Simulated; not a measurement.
Relaxed sheet of TiO2 (a trial structure of the 1T type):

```
CELL_PARAMETERS angstrom
2.97687 0.00000 0.00000
-1.48844 2.57805 0.00000
0.00000 0.00000 32.00000
ATOMIC_POSITIONS crystal
Ti 0.00000 0.00000 0.50000
O 0.33333 0.66667 0.53028
O 0.66667 0.33333 0.46972
```

Theory: DFT PBE+D3(BJ), scalar-relativistic, plane waves, PAW. Settings: cutoff 420 eV, Γ-centred mesh 12×12×1 on the computed 3-atom cell, Gaussian smearing of 0.02 eV; no spin polarisation. No periodic images along c.

Atoms relax at each strain; stress is positive in compression. Unstrained: gap 2.76 eV, thickness 1.938 Å.

Q: How does it respond to biaxial strain of -4, -2, +2, +4, +7 %?

A:
| strain (%) | ΔE (meV/cell) | σxx (N/m) | σyy (N/m) | gap | thickness (Å) |
| --- | --- | --- | --- | --- | --- |
| -4 | 169.8 | 9.63 | 9.63 | 2.98 eV | 2.038 |
| -2 | 40.7 | 4.43 | 4.43 | 2.93 eV | 1.988 |
| +2 | 37.6 | -3.76 | -3.76 | 2.60 eV | 1.889 |
| +4 | 144.0 | -6.93 | -6.93 | 2.44 eV | 1.840 |
| +7 | 414.3 | -10.71 | -10.71 | 2.22 eV | 1.766 |

Wall-clock times with 3 atoms in the input, where recorded: PBE+D3(BJ) cell relaxation, 5 s; PBE+D3(BJ) relaxation (5 runs), 6.2 to 7.8 s each. They ran on 2 threads of Intel Xeon 6975P-C (Granite Rapids). Each time covers all that its run computed. The hosts were shared, so the times are rough. The program was a development build.
